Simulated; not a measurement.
**Structure relaxation of ReSb₃**

These are results of DFT PBE, scalar-relativistic, plane waves, PAW, not measurements. Cutoff 420 eV, Γ-centred k mesh, Gaussian smearing, no spin polarisation in the final step.

ReSb₃ was placed on the A15 structure type (Pm-3n, No. 223), with Re in place of Si, Sb in place of Cr, at a guessed volume.

```xyz
8
Lattice="5.8775 0.0000 0.0000 0.0000 5.8775 0.0000 0.0000 0.0000 5.8775" Properties=species:S:1:pos:R:3 pbc="T T T"
Re    0.0000    0.0000    0.0000
Re    2.9388    2.9388    2.9388
Sb    0.0000    2.9388    1.4694
Sb    0.0000    2.9388    4.4081
Sb    1.4694    0.0000    2.9388
Sb    4.4081    0.0000    2.9388
Sb    2.9388    4.4081    0.0000
Sb    2.9388    1.4694    0.0000
```

Cell and atoms relax at zero pressure; the relaxation can't lower the symmetry of the start. After a coarse first stage the cell is made exact in the group found at 0.06 Å.

Energies over the elements count from the elements' standard structures at the same level, with no empirical corrections.

(1) What does it relax into?

(2) What are its volume, energy, density and gap?

Results:

(1) It keeps Pm-3n (No. 223). The result has the A15 structure. Conventional cell: a = 5.658 Å. Re is coordinated by 12 Sb at 3.16 Å; Sb is coordinated by 2 Sb at 2.83 Å, 4 Re at 3.16 Å and 8 Sb at 3.46 Å.

```
Re Sb
1.0
     5.65822    0.00000    0.00000
     0.00000    5.65822    0.00000
     0.00000    0.00000    5.65822
Re Sb
2 6
Cartesian
  0.0000 0.0000 0.0000
  2.8291 2.8291 2.8291
  0.0000 2.8291 1.4146
  0.0000 2.8291 4.2437
  1.4146 0.0000 2.8291
  4.2437 0.0000 2.8291
  2.8291 4.2437 0.0000
  2.8291 1.4146 0.0000
```

(2) The volume per atom is 22.64 Å³ and the density is 10.11 g/cm³. The energy over the elements is 0.87 eV/atom and the gap on the 8×8×8 mesh is 0 eV (a metal).

The final run used a 8×8×8 mesh on its 8-atom cell and 0.10 eV smearing. For metals, differences of a few meV/atom aren't resolved. Spin–orbit coupling is left out. Symmetry constrained the relaxation, so the result can be a saddle point.

Cost: 3 runs of about 5.2 core-minutes in all, on Intel Xeon Platinum 8259CL (Skylake/Cascade Lake) (shared hosts).